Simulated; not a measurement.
Theory: DFT PBE, scalar-relativistic, plane waves, PAW. All cells share a 420 eV cutoff and Γ-centred k meshes spaced at most about 0.3 Å⁻¹ (about 0.25 or finer for metals, 2π included). No spin polarisation in the final relaxations.

All energies are static (0 K, no zero-point motion).

Compare these two cells of C, each relaxed at this level.

1.

```
CELL_PARAMETERS angstrom
3.44462 0.00000 0.00000
0.00000 3.44462 0.00000
0.00000 0.00000 4.43702
ATOMIC_POSITIONS crystal
C 0.19909 0.50000 0.00000
C 0.80091 0.50000 0.00000
C 0.50000 0.19909 0.00000
C 0.50000 0.80091 0.00000
```

2.

```
CELL_PARAMETERS angstrom
-2.23801 2.23801 2.23801
2.23801 -2.23801 2.23801
2.23801 2.23801 -2.23801
ATOMIC_POSITIONS crystal
C 0.68767 0.68767 0.68767
C 0.50000 0.00000 0.81233
C 0.81233 0.50000 0.00000
C 0.00000 0.81233 0.50000
C 0.31233 0.31233 0.31233
C 0.50000 0.00000 0.18767
C 0.18767 0.50000 0.00000
C 0.00000 0.18767 0.50000
```

Problem. Which form is favoured at zero pressure, and by what margin per atom?

Solution. Cell 1 is lower, by 0.32 eV/atom. Cell 1 has space group P4/mmm (No. 123), 13.2 Å³/atom and no gap on its mesh; cell 2 has space group Ia-3 (No. 206), 5.6 Å³/atom and a gap of 2.47 eV. Counting all near atoms (those within 1.25 times the shortest such distance or 1.15 times the sum of covalent radii; a plus sign parts nearer from farther groups), cell 1 has C 3 and cell 2 has C 1+3. In cell 1, C is surrounded by 1 C at 1.37 Å and 2 C at 1.47 Å. In cell 2, C is surrounded by 1 C at 1.45 Å and 3 C at 1.63 Å. Both come from invented guesses. The part of the Crystallography Open Database at hand lists C in space groups No. 58, 69, 71, 141, 166 and others; no cell shown has one of them.

No dispersion correction is applied, so the spacing and binding between layers, chains or molecules are poorly described (P4/mmm), and this can change margins and order among such cells. Kohn–Sham gaps at this level usually fall short of measured ones. Cells relaxed within their symmetry can be saddle points.

Timing: of two of the runs behind this (PBE cell relaxation; inputs of 4 to 8 atoms), the shorter needed 5.8 s of wall time and the longer 17 s, on one thread of Arm Neoverse V1 or Arm Neoverse V2. Launch command: `dft run input.yaml --threads 1 --pin off --max-ram 2048MiB --backend cpu --events-out ev --progress --plain --runs-dir out`. The hosts were shared with other jobs. The program was a development build.
